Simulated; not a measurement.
# CrTe: the cost of one run

Program: an electronic-structure code. Level of theory: DFT PBE without U, plane waves, PAW. These are calculated values, not measurements.

## (1) The system as given

The structure is orthorhombic, space group Pnma (No. 62). Conventional cell: a = 5.830 Å, b = 3.710 Å, c = 6.270 Å, α = 90.00°, β = 90.00°, γ = 90.00°. Cr (site symmetry m) has 6 Te at 2.27 to 2.75 Å as nearest neighbours. Te (site symmetry m) has 6 Cr at 2.27 to 2.75 Å as nearest neighbours.

Structure file:

```cif
data_structure
_symmetry_space_group_name_H-M 'Pnma'
_symmetry_Int_Tables_number 62
_cell_length_a 5.8300
_cell_length_b 3.7100
_cell_length_c 6.2700
_cell_angle_alpha 90.000
_cell_angle_beta 90.000
_cell_angle_gamma 90.000
_cell_volume 135.62
loop_
_atom_site_label
_atom_site_type_symbol
_atom_site_symmetry_multiplicity
_atom_site_Wyckoff_symbol
_atom_site_fract_x
_atom_site_fract_y
_atom_site_fract_z
_atom_site_occupancy
Cr1 Cr 4 c 0.99800 0.75000 0.18900 1
Te1 Te 4 c 0.76900 0.75000 0.57200 1
```

Magnetic order typed: ferromagnetic.

## (2) From atoms, symmetry kept, no search

input.yaml

```yaml
crystal:
  lattice:
    - [5.82999984, 0.0, 0.0]
    - [0.0, 3.7099999, 0.0]
    - [0.0, 0.0, 6.26999983]
  atoms:
    - { symbol: Cr, position: [0.998, 0.75, 0.189], spin: 4.0 }
    - { symbol: Cr, position: [0.002, 0.25, 0.811], spin: 4.0 }
    - { symbol: Cr, position: [0.502, 0.25, 0.689], spin: 4.0 }
    - { symbol: Cr, position: [0.498, 0.75, 0.311], spin: 4.0 }
    - { symbol: Te, position: [0.769, 0.75, 0.572] }
    - { symbol: Te, position: [0.231, 0.25, 0.428] }
    - { symbol: Te, position: [0.731, 0.25, 0.072] }
    - { symbol: Te, position: [0.269, 0.75, 0.928] }
basis:
  ecutwfc: 420
  ecutrho_ratio: 4
kpoints:
  mp_grid: { grid: [3, 5, 3] }
hamiltonian:
  xc: pbe
scf:
  occupations: { method: gaussian, width: 0.05 }
  lower_state_search: "off"
  max_iter: 150
output:
  forces: true
  stress: true
  eigenvalues: true
  populations: true
  hubbard:
    sites:
      - { site: 0, l: d }
      - { site: 1, l: d }
      - { site: 2, l: d }
      - { site: 3, l: d }
magnetization:
  spin_polarized: true
```

Run with:

```bash
$ dft run input.yaml --threads 4 --pin off --max-ram 6144MiB --backend cpu --events-out ev --progress --plain --runs-dir out
```

Q: Estimate wall time and peak memory on 4 threads of Arm Neoverse V1, shared host.

About 9.3 s, with a peak of 0.7 GiB.
